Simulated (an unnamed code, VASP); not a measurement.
**BeSe: VASP beside the unnamed code**

```
Be Se
1.0
     0.00000    2.66544    2.58104
     2.66544    0.00000    2.58104
     2.66544    2.66544    0.00000
Be Se
1 1
Direct
  0.00000 0.00000 0.00000
  0.25000 0.25000 0.25000
```

Change from the starting cell: biaxial_xy strain +3.3%.

Alike in both runs: task single point; functional PBE; k mesh 8 × 8 × 8; occupations fermi-dirac, width 0.02 eV; no spin polarisation.

```csv
,VASP,unnamed code
version,VASP 6.6.1,unnamed code
potentials or method,"VASP PAW PBE potentials, release 64 (Be, Se)","plane waves, PAW"
plane-wave cutoff (eV),520,420
valence electrons in the cell,8,18
```

|  | VASP | unnamed code | unnamed code less VASP |
| --- | --- | --- | --- |
| gap on the k mesh at the Fermi level (eV) | 2.54 | 2.55 | +0.009 |
| pressure (GPa) | -3.6 | -3.7 | -0.15 |
| largest component of the traceless stress (GPa) | 1.53 | 1.53 | +0.005 |

With one functional, cell and mesh, what is left measures potentials, basis and numerics. The two sets of potentials don't hold the same shells in valence.

A k mesh can miss the band edges.

How long it took:

|  | VASP | unnamed code |
| --- | --- | --- |
| wall time | not given | 2.5 s |
| run on | 1 core | 4 threads |
| processor | Intel Xeon 6975P-C (Granite Rapids) | not recorded |
| launch command | `mpirun -np 1 vasp_std > vasp.out` | `dft run input.yaml --threads 4 --pin off --max-ram 3686MiB --backend cpu --events-out ev --progress --plain --runs-dir out` |

Each time is that of a single run on a host shared with other jobs, which can slow it. A time includes anything else that the run computed. The unnamed code was a development build. These times show the scale of the cost.
